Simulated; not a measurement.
Level of theory: DFT PBE, scalar-relativistic, plane waves, PAW. Settings: cutoff 420 eV, Γ-centred meshes spaced at most about 0.3 Å⁻¹, and about 0.25 Å⁻¹ or finer for metals (2π included), Gaussian smearing. No spin polarisation.

Temperature and zero-point effects are left out.

Question: Which of these relaxed structures of Ga₇As is the lowest in energy?
A. Space group I4/mmm (No. 139), tetragonal, a = 7.556 Å, c = 5.515 Å. Ga on a site of symmetry 2/m is surrounded by 4 Ga at 2.67–2.76 Å, 2 As at 3.01 Å and 2 Ga at 3.01 Å; Ga on a site of symmetry -4m2 is surrounded by 6 Ga at 2.67–2.76 Å; around Ga on a site of symmetry 4/mmm lie 2 As at 2.76 Å and 8 Ga at 3.01 Å; As has 2 Ga at 2.76 Å and 8 Ga at 3.01 Å.
B. Space group Fm-3m (No. 225), cubic, a = 8.497 Å. Around Ga on a site of symmetry m-3m lie 12 Ga at 3.00 Å; around Ga on a site of symmetry mmm lie 10 Ga at 3.00 Å and 2 As at 3.00 Å; As has 12 Ga at 3.00 Å.
C. Space group P-6m2 (No. 187), hexagonal, a = 5.924 Å, c = 5.057 Å. Ga on a site of symmetry mm2 has 10 Ga at 2.95–3.06 Å and 2 As at 2.96 Å; Ga on a second site of symmetry mm2 has 10 Ga at 2.93–3.06 Å and 2 As at 3.04 Å; Ga on a site of symmetry -6m2 has 12 Ga at 2.96–3.05 Å; around As lie 12 Ga at 2.96–3.04 Å.

Answer: B. The next of these, C, lies 13 meV/atom higher. Counting Ga atoms around As (those within 1.25 times the shortest such distance or 1.15 times the sum of covalent radii, 1.27 where that leaves under three; a plus sign parts nearer from farther groups; the shortest distance is added where it exceeds 1.18 times the sum of covalent radii): B has As 12 from 3.0 Å; C has As 12 from 3.0 Å; A has As 2+8. All come from invented guesses. Even the lowest of the cells shown lies +0.04 eV/atom against the elements.

For metals, differences of a few meV/atom aren't resolved. Cells relaxed within their symmetry can be saddle points. Some structure types and database cells were kept out of the candidates from the start, so a known form may be missing.
